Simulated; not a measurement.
## CrAs under compression and expansion

```cif
data_structure
_symmetry_space_group_name_H-M 'P 1'
_symmetry_Int_Tables_number 1
_cell_length_a 3.9908
_cell_length_b 3.9908
_cell_length_c 3.9908
_cell_angle_alpha 60.000
_cell_angle_beta 60.000
_cell_angle_gamma 60.000
_cell_volume 44.94
loop_
_atom_site_label
_atom_site_type_symbol
_atom_site_fract_x
_atom_site_fract_y
_atom_site_fract_z
_atom_site_occupancy
Cr1 Cr 0.00000 0.00000 0.00000 1
As1 As 0.25000 0.25000 0.25000 1
```

The runs use the primitive cell with vectors (0.000, 2.822, 2.822), (2.822, 0.000, 2.822), (2.822, 2.822, 0.000) Å, to which the k mesh refers.

The structure comes from a relaxation in the same program, started in the zincblende type, and has space group F-43m. Whether it is a known phase or the ground state wasn't checked.

Other magnetic orders may lie lower; this is the state that the run reached.

Methods: DFT, PBE, all-electron LAPW, scalar-relativistic; DFT, PBE, PAW with the program's default frozen-core files, scalar-relativistic.

For LAPW: a Γ-centred 10×10×10 k mesh, Fermi–Dirac smearing of 0.05 eV, basis error target 0.25 meV/atom, spin-polarised from start moments Cr1 3 μB. PAW takes a cutoff of 420 eV at this cell. The runs share mesh, smearing and spin set-up. Plane-wave (PAW) pressures include the program's estimate of the Pulay term.

The cell above is scaled evenly, with fractional coordinates and shape held.

| V/V(cell) | V (Å³/atom) | P, LAPW (GPa) | P, PAW (GPa) | moment, LAPW (μB) | free energy over the lowest listed, PAW (meV/atom) |
| --- | --- | --- | --- | --- | --- |
| 0.9600 | 21.573 | 3.10 | 3.09 | 2.99 | 8.4 |
| 0.9800 | 22.022 | 1.48 | 1.47 | 3.00 | 2.0 |
| 1.0000 | 22.472 | 0.01 | 0.00 | 3.00 | 0.0 |
| 1.0200 | 22.921 | ? | ? | ? | ? |
| 1.0400 | 23.371 | -2.50 | -2.50 | 3.00 | 7.3 |

(1) Fill in the row V/V(cell) = 1.0200.

(2) What do Birch–Murnaghan fits to the pressures give?

Results:

(1) P, LAPW (GPa) = -1.32, P, PAW (GPa) = -1.32, moment, LAPW (μB) = 3.00, free energy over the lowest listed, PAW (meV/atom) = 1.9.

(2) LAPW: V0 = 22.47 Å³/atom, B0 = 69 GPa, B0′ = 4.2; PAW: V0 = 22.47 Å³/atom, B0 = 69 GPa, B0′ = 4.3.

Time and hardware: 10 timed runs behind this (inputs of 2 atoms) took 9.2 to 74 s of wall time each (median 45 s), on one thread (processor not recorded). Launch command: `dft run input.yaml --threads 1 --pin off --max-ram 3072MiB --backend cpu --events-out ev --progress --plain --runs-dir out`. The program was a development build.
